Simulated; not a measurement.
Fe₃Co: rattling a relaxed structure

It was reached by relaxing an invented guess, and it needn't be the stable form of this composition.

Theory: DFT PBE, scalar-relativistic, plane waves, PAW. Plane waves to 420 eV, a k mesh through Γ of 20×20×6 on the computed 4-atom cell and Gaussian smearing (0.10 eV); collinear spin from starting moments 2.8 2.8 2.8 2.1 μB.

The cell below (4 atoms, space group Cmmm (No. 65)) is relaxed within its symmetry.

```cif
data_structure
_symmetry_space_group_name_H-M 'P 1'
_symmetry_Int_Tables_number 1
_cell_length_a 2.4657
_cell_length_b 2.4657
_cell_length_c 8.0583
_cell_angle_alpha 90.000
_cell_angle_beta 90.000
_cell_angle_gamma 109.698
_cell_volume 46.12
loop_
_atom_site_label
_atom_site_type_symbol
_atom_site_fract_x
_atom_site_fract_y
_atom_site_fract_z
_atom_site_occupancy
Fe1 Fe 0.50000 0.50000 0.75191 1
Fe2 Fe 0.00000 0.00000 0.50000 1
Fe3 Fe 0.50000 0.50000 0.24809 1
Co1 Co 0.00000 0.00000 0.00000 1
```

For the test a repeat of it with 8 atoms (edges 2.47, 4.71, 8.06 Å) was strained at random (σ = 1.5 % a component), the atoms were moved at random (σ = 0.10 Å), and all was relaxed again on a coarse 8×6×4 mesh (in the run’s order of axes) with 0.20 eV smearing, with no symmetry imposed.

Another magnetic order may lie lower.

**Question.** Does it come back?

**Answer.** It returns, within 1 meV/atom of the unmoved cell on that mesh and with the same symmetry when read at 0.1 Å. No instability shows in this cell; modes of other wave vectors, which need another repeat, aren't tested.

Wall time of the runs, where recorded: PBE single point (8 atoms), 19 s; PBE cell relaxation (2 runs, 4 to 8 atoms), 77 s to 3.7 min each. They ran on 4 threads of Intel Xeon 6975P-C (Granite Rapids). Launch command: `dft run input.yaml --threads 4 --pin off --max-ram 8192MiB --backend cpu --events-out ev --progress --plain --runs-dir out`. Each time covers all that its run computed. The hosts were shared, so the times are rough. The program was a development build.
